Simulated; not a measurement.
All numbers below come from DFT PBE, scalar-relativistic, plane waves, PAW. Settings: cutoff 420 eV, Γ-centred meshes spaced at most about 0.3 Å⁻¹, and about 0.25 Å⁻¹ or finer for metals (2π included), Gaussian smearing. No spin polarisation.

These are static total energies at zero pressure.

Problem. Order these relaxed structures of GaSe2 by energy, lowest first, with the energy over the lowest of them.
A.

```
CELL_PARAMETERS angstrom
0.00000 3.24996 3.24996
3.24996 0.00000 3.24996
3.24996 3.24996 0.00000
ATOMIC_POSITIONS crystal
Ga 0.00000 0.00000 0.00000
Se 0.75000 0.75000 0.75000
Se 0.25000 0.25000 0.25000
```

B.

```
CELL_PARAMETERS angstrom
3.50333 0.00000 0.00000
-1.75166 3.03397 0.00000
0.00000 0.00000 7.46624
ATOMIC_POSITIONS crystal
Ga 0.00000 0.00000 0.00000
Se 0.33333 0.66667 0.21671
Se 0.66667 0.33333 0.78329
```

C.

```
CELL_PARAMETERS angstrom
0.00000 3.33865 3.33865
3.33865 0.00000 3.33865
3.33865 3.33865 0.00000
ATOMIC_POSITIONS crystal
Ga 0.50000 0.50000 0.50000
Se 0.00000 0.00000 0.00000
Se 0.75000 0.75000 0.75000
```

D.

```
CELL_PARAMETERS angstrom
0.00000 4.15473 4.15473
4.15473 0.00000 4.15473
4.15473 4.15473 0.00000
ATOMIC_POSITIONS crystal
Ga 0.00000 0.00000 0.00000
Ga 0.25000 0.25000 0.25000
Se 0.62500 0.62500 0.62500
Se 0.12500 0.62500 0.62500
Se 0.62500 0.12500 0.62500
Se 0.62500 0.62500 0.12500
```

Solution. B (0 meV/atom), A (367 meV/atom), C (472 meV/atom), D (484 meV/atom). Forms: B P-3m1; A fluorite type, Fm-3m; C F-43m; D Fd-3m. Counting Se atoms around Ga (those within 1.25 times the shortest such distance or 1.15 times the sum of covalent radii, 1.27 where that leaves under three; a plus sign parts nearer from farther groups; the shortest distance is added where it exceeds 1.18 times the sum of covalent radii): B has Ga 6; A has Ga 8; C has Ga 4+6 from 2.9 Å; D has Ga 12 from 3.4 Å. All come from invented guesses.

For metals, differences of a few meV/atom aren't resolved. Weakly bound directions are ill-defined at this level, which has no dispersion term (P-3m1), and this can change margins and order among such cells. In P-3m1, Fm-3m, F-43m an odd number of electrons in the primitive cell allows no gap without spin; a larger cell or a magnetic state could open one. Cells relaxed within their symmetry can be saddle points. Some types were kept out of the candidates beforehand, so the set may lack a known form.
